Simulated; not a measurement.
Formation energy of LaNiC2

```
CELL_PARAMETERS angstrom
4.00212 0.00000 0.00000
0.00000 2.28353 3.06619
0.00000 -2.28353 3.06619
ATOMIC_POSITIONS crystal
La 0.00000 0.99999 0.99999
Ni 0.50000 0.61257 0.61257
C 0.50000 0.45034 0.15210
C 0.50000 0.15210 0.45034
```

The cell comes from a relaxation on PAW files under the same functional, begun from a database entry that needn't be the ground state.

All numbers are PBE results (scalar-relativistic) from the program, with a Γ-centred 9×10×10 k mesh, Fermi–Dirac smearing of 0.05 eV, no spin polarisation. Methods: LAPW: all electrons, basis error target 0.5 meV/atom; PAW: frozen-core files, cutoff 420 eV.

The elements are taken as C graphite, La dhcp, Ni fcc, each relaxed on PAW files under the same functional and computed by the same method as the compound; zero-point and thermal terms are left out. PBE lacks dispersion, which leaves layered or molecular solids underbound, be they references or the compound itself.

Spin polarisation is left out, though a magnetic state may lie lower. Spin–orbit coupling is left out, which matters for the heavy atoms.

What is the formation energy by LAPW, and how far do the other methods lie from it?

-0.253 eV/atom; PAW -1.7 meV/atom. The compound is bound against these elements; other compounds of the system weren't compared.

Give the LAPW value for one formula unit in kJ/mol.

-0.253 eV/atom × 4 atoms × 96.485 kJ/(mol·eV) = -97.6 kJ/mol, at zero temperature and without zero-point motion.

How does the cell move when LAPW relaxes it further?

The volume goes from 14.011 to 14.015 Å³/atom (+0.03 %).

Timing: 3 timed runs behind this (inputs of 4 atoms) took 15 s to 10 min of wall time each, on 2 threads of Arm Neoverse V2. Launch command: `dft run input.yaml --threads 2 --pin off --max-ram 6144MiB --backend cpu --events-out ev --progress --plain --runs-dir out`. The hosts were shared, so the times are rough. The program was a development build.
